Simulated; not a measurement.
The calculation used an electronic-structure code, DFT PBE, scalar-relativistic, plane waves, PAW. All cells share a 420 eV cutoff and Γ-centred k meshes spaced at most about 0.3 Å⁻¹ (about 0.25 or finer for metals, 2π included). No spin polarisation.

Each guess is relaxed in cell and atoms at zero pressure, on a coarse mesh first where it starts far from rest and then on a converged one. The steps can't lower the symmetry of the start, but it can rise. Energies are static (0 K, no zero-point motion).

Two unrelaxed guesses for HfNb3F:

Guess 1.

```yaml
crystal:
  lattice:
    - [2.98762, -3.52667, 0.00000]
    - [2.98762, 3.52667, 0.00000]
    - [0.00000, 0.00000, 7.77403]
  atoms:
    - { symbol: Hf, position: [0.00000, 0.00000, 0.50000] }
    - { symbol: Nb, position: [0.79203, 0.79203, 0.50000] }
    - { symbol: Nb, position: [0.20797, 0.20797, 0.50000] }
    - { symbol: Nb, position: [0.50000, 0.50000, 0.50000] }
    - { symbol: F, position: [0.50000, 0.50000, 0.00000] }
```

Guess 2.

```yaml
crystal:
  lattice:
    - [4.01181, 0.00000, 0.00000]
    - [0.00000, 4.01181, 0.00000]
    - [0.00000, 0.00000, 4.01181]
  atoms:
    - { symbol: Hf, position: [0.00000, 0.00000, 0.00000] }
    - { symbol: Nb, position: [0.00000, 0.50000, 0.00000] }
    - { symbol: Nb, position: [0.00000, 0.00000, 0.50000] }
    - { symbol: Nb, position: [0.50000, 0.00000, 0.00000] }
    - { symbol: F, position: [0.50000, 0.50000, 0.50000] }
```

Problem. Where do they end, and which end is lower?

Solution. Guess 1 ends lower, by 0.97 eV/atom. Guess 1: Cmmm at 32.8 Å³/atom → Cmmm at 22.9 Å³/atom; Guess 2: Pm-3m at 12.9 Å³/atom → Pm-3m (antiperovskite type) at 24.6 Å³/atom. Counting Hf or Nb atoms around F (for each partner element, those within 1.25 times its shortest distance or 1.15 times the sum of covalent radii, where it is the nearest in units of that sum or under 1.3; the shortest distance is added where it is long for a bond), the end of guess 1 has F 2 and the end of guess 2 has F 12 from 3.5 Å. End of guess 1. Conventional cell: a = 5.392 Å, b = 10.704 Å, c = 3.974 Å. Hf has 4 Nb at 2.70 Å; around Nb on a site of symmetry m2m lie 3 Nb at 2.66–2.70 Å and 1 Hf at 2.70 Å; around F lie 2 Nb at 1.99 Å; 1 more site not described. End of guess 2. Conventional cell: a = 4.975 Å. Hf is surrounded by 6 Nb at 2.49 Å; around Nb lie 2 Hf at 2.49 Å, 4 F at 3.52 Å and 8 Nb at 3.52 Å; F is surrounded by 12 Nb at 3.52 Å (long contacts).

Ends held by symmetry can be saddle points. Neither end is the lowest form computed: that has the antiperovskite type, space group Pm-3m (No. 221) and lies 0.87 eV/atom below the better end. Even the lowest of the cells shown lies +0.78 eV/atom against the elements. Spin–orbit coupling, which can matter for Hf, is left out. A magnetic state wasn't ruled out in cells without spin, among them Cmmm, Pm-3m. Some types were kept out of the candidates beforehand, so the set may lack a known form.
